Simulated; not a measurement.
# MnBr4 (Cmmm) at 2 levels of theory

One geometry, relaxed with PBE; plane waves with PAW potentials, scalar-relativistic. Collinear spin, ending at 3.1 μB a primitive cell. Gaps are the least over mesh and band path; pressure is positive in compression.

```
CELL_PARAMETERS angstrom
5.28951 -4.33036 0.00000
5.28951 4.33036 0.00000
0.00000 0.00000 3.59343
ATOMIC_POSITIONS crystal
Mn 0.50000 0.50000 0.50000
Br 0.77588 0.22412 0.50000
Br 0.33427 0.33427 0.00000
Br 0.66573 0.66573 0.00000
Br 0.22412 0.77588 0.50000
```

```tsv
level	cutoff (eV)	k mesh	gap (eV)	pressure (GPa)	largest moment (μB)
PBE	420	6×6×8	0	0.0	2.96
```

Task: What comes out on the same cell with r2SCAN?

Result:
```json
{"level": "r2SCAN", "cutoff (eV)": "500", "k mesh": "6×6×8", "gap (eV)": "0", "pressure (GPa)": "-0.1", "largest moment (μB)": "3.32"}
```

The state reached may not be the lowest one. Moments started parallel, and an antiferromagnetic order may lie lower. The cell holds layers, chains or molecules and no dispersion correction was added, so their binding is poorly described.

It was reached by relaxing an invented guess, and it needn't be the stable form of this composition.

Run times: 4 of the runs behind this (inputs of 5 atoms) took 56 s to 13 min of wall time each, on 1 to 4 threads of Arm Neoverse N1. Of these: PBE cell relaxation (2 runs), 56 s to 2.8 min each on 1 to 4 threads; r2SCAN single point, 13 min on one thread. Each time covers all that its run computed. The hosts were shared, so the times are rough. The program was a development build.
